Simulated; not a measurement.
# Forms of Ge3I: one energy to predict

Theory: DFT PBE, scalar-relativistic, plane waves, PAW. Settings: cutoff 420 eV, Γ-centred meshes spaced at most about 0.3 Å⁻¹, and about 0.25 Å⁻¹ or finer for metals (2π included), Gaussian smearing. No spin polarisation.

All energies are static (0 K, no zero-point motion). Rows are sorted by volume; energies count from the lowest form computed. Coordination counts Ge atoms around I (those within 1.25 times the shortest such distance or 1.15 times the sum of covalent radii; a plus sign parts nearer from farther groups; the shortest distance is added where it is long for a bond; a slash parts the counts of unlike sites).

| row | form | source | atoms | coordination | V (Å³/atom) | gap on mesh (eV) | ΔE (meV/atom) |
| --- | --- | --- | --- | --- | --- | --- | --- |
| 1 | P-3m1 | invented | 4 | I 6+2 from 3.3 Å | 25.8 | 0 | 69 |
| 2 | P4/nmm | invented | 8 | I 2 | 27.6 | 0 | 151 |
| 3 | P-3m1 | invented | 8 | I 1 | 30.5 | 0 | 0 |
| 4 | P6mm | invented | 4 | I 1 | 31.3 | 0 | ? |
| 5 | R3 | invented | 8 | I 1/4 | 40.4 | 0.40 | 55 |

The cell of row 4:

```
Ge I
1.0
     4.53923    0.00000    0.00000
    -2.26961    3.93109    0.00000
     0.00000    0.00000    7.01151
Ge I
3 1
Direct
  0.00000 0.00000 0.50245
  0.33333 0.66667 0.31382
  0.66667 0.33333 0.31382
  0.00000 0.00000 0.87748
```

**Question.** Estimate the missing energy, and say where the row ranks.

**Answer.** 112 meV/atom, which puts it above row 1 and below row 2. Counting Ge atoms around I, row 4 and the lowest form (row 3) both have I 1. Row 4 and the lowest form (row 3) both hold Ge–Ge nets.

An observed structure of this formula, if there is one, may be missing.

No dispersion correction is applied, so the spacing and binding between layers, chains or molecules are poorly described (P-3m1 at 30.5 Å³/atom, R3, P6mm), and this can change margins and order among such cells. Spin–orbit coupling, which can matter for I, is left out. Kohn–Sham gaps at this level usually fall short of measured ones. The missing spin–orbit coupling can work the other way here. In P-3m1 at 25.8 Å³/atom, P6mm an odd number of electrons in the primitive cell allows no gap without spin; a larger cell or a magnetic state could open one. Cells relaxed within their symmetry can be saddle points. Some types were kept out of the candidates beforehand, so the set may lack a known form.
